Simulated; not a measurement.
# YSb: a single-point run

Wanted: a converged single-point run for YSb, and a check of what comes out. The structure is shown as the input types it. The cell is built on a prototype (NiAs type) and needn't be the phase found in nature.

Method: density functional or hybrid calculation with the settings of its input, plane waves (as first typed).

1 further run of the same task is left out (for a known fault of the program).

## (1) Starting point

It takes space group P6_3/mmc (No. 194, hexagonal). Conventional cell: a = 4.366 Å, b = 4.366 Å, c = 7.473 Å, α = 90.00°, β = 90.00°, γ = 120.00°. Around Y (site symmetry -3m) lie 6 Sb at 3.14 Å. Around Sb (site symmetry -6m2) lie 6 Y at 3.14 Å.

As a file:

```cif
data_structure
_symmetry_space_group_name_H-M 'P6_3/mmc'
_symmetry_Int_Tables_number 194
_cell_length_a 4.3664
_cell_length_b 4.3664
_cell_length_c 7.4734
_cell_angle_alpha 90.000
_cell_angle_beta 90.000
_cell_angle_gamma 120.000
_cell_volume 123.39
loop_
_atom_site_label
_atom_site_type_symbol
_atom_site_symmetry_multiplicity
_atom_site_Wyckoff_symbol
_atom_site_fract_x
_atom_site_fract_y
_atom_site_fract_z
_atom_site_occupancy
Y1 Y 2 a 0.00000 0.00000 0.00000 1
Sb1 Sb 2 c 0.33333 0.66667 0.25000 1
```

## (2) The run

Contents of input.yaml:

```yaml
crystal:
  lattice:
    - [4.36637614, 0.0, 0.0]
    - [-2.18318807, 3.7813926597, 0.0]
    - [0.0, 0.0, 7.4733917543]
  atoms:
    - { symbol: "Y", position: [0.0, 0.0, 0.0] }
    - { symbol: "Y", position: [0.0, 0.0, 0.5] }
    - { symbol: Sb, position: [0.3333333333, 0.6666666667, 0.25] }
    - { symbol: Sb, position: [0.6666666667, 0.3333333333, 0.75] }
kpoints:
  mp_grid: { grid: [6, 6, 2] }
hamiltonian:
  xc: pbe
scf:
  occupations: { method: fermi_dirac, width: 0.02 }
  n_extra_bands: 5
  convergence: { dr2_threshold: 1.0 }
  max_iter: 84
output:
  forces: true
  stress: true
  eigenvalues: true
```

Launch:

```sh
$ dft run input.yaml --threads 4 --pin off --max-ram 3686MiB --backend cpu --events-out ev --progress --plain --runs-dir out
```

Q: Will this input give a usable result? If not, why, and what should change?

The run converged and reported no error, with warnings (force scf threshold loose, stress scf threshold loose). Its log warns: «scf.convergence.dr2_threshold = 1e0 eV is looser than this run's default, which is 1e-7 eV or tighter. The error in the forces grows as the threshold's square root ...»

The threshold asked is loose, but the program put off the close and ended at dr2 = 2.3e-8, so little accuracy was lost here.

To check: delete scf.convergence.dr2_threshold (the default then holds).

Run times: of two timed runs behind this (inputs of 4 atoms), the shorter took 1.9 s of wall time and the longer 2.1 s, on 4 threads of Arm Neoverse N1. For example: PBE single point, 1.9 s. The hosts were shared, and the program was a development build.
